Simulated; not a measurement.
## EuSbAu: Eu on a Sb site + Sb on an Eu site

Level of theory: PBEsol, collinear spin, scalar-relativistic; plane waves to 420 eV (PAW set soft_2), k-mesh 3×3×3.

The relaxed host crystal (no gap at this level of theory):

```
Eu Au Sb
1.0
     4.66653    0.00000    0.00000
    -2.33327    4.04134    0.00000
     0.00000    0.00000    8.06792
Eu Au Sb
2 2 2
Cartesian
  0.0000 0.0000 0.0000
  0.0000 0.0000 4.0340
  0.0000 2.6942 2.0170
  2.3333 1.3471 6.0509
  0.0000 2.6942 6.0509
  2.3333 1.3471 2.0170
```

Supercell of 18 atoms, rows of the matrix [[0,0,1],[-1,1,0],[-1,-2,0]] times the cell vectors; Eu on a Sb site at (0.333, 0.667, 0.750); Sb on an Eu site at (0.000, 0.000, 0.000) in fractions of the cell above. Atoms are relaxed at the host's cell, from a start shaken by 0.03 Å near the defect.

Problem. How does the lattice relax around the defect?

Solution. The largest move of an atom from its ideal place is 2.3 Å, so the cell rearranged and didn't merely relax: around the ideal place of the first change lie Eu 1.36 Å, Sb 2.00 Å, Au 2.59 Å, Au 2.59 Å, Eu 3.36 Å, Eu 3.37 Å, against Au 2.69 Å, Au 2.69 Å, Au 2.69 Å in the perfect crystal.

| charge | moment of the cell (μB) | gap of the cell on the mesh (eV) |
| --- | --- | --- |
| 0 | 42.07 | 0.00 |

At charge 0 the unpaired electrons sit on atoms with moments (μB): 6 Eu of 6.75 to 6.92.

No formation energy is given, since most atoms moved, by that rearrangement or by a distortion of the host itself.

Caveats: 4f shell without a U, which puts 4f levels too near the Fermi level; open f or d shells may hold a state above the lowest; most atoms moved far, the host may distort by itself; small supercell, so energies and levels can be off by tenths of an eV; one random start near the defect, so other minima are possible; the structure is a trial one, which the measured volume doesn't suit well.

Wall time of the runs, where recorded: PBEsol single point (18 atoms), 18 s; PBEsol cell relaxation (2 runs, 6 atoms), 32 to 36 s each; PBEsol relaxation (18 atoms), 30 min. They ran on 8 threads of Intel Xeon Platinum 8259CL (Skylake/Cascade Lake). Launch command: `dft run input.yaml --threads 8 --pin off --max-ram 14336MiB --backend cpu --events-out ev --progress --plain --runs-dir out`. The times give a sense of scale, and aren't a controlled comparison. The machines were shared, so the times are rough. The program was a development build.
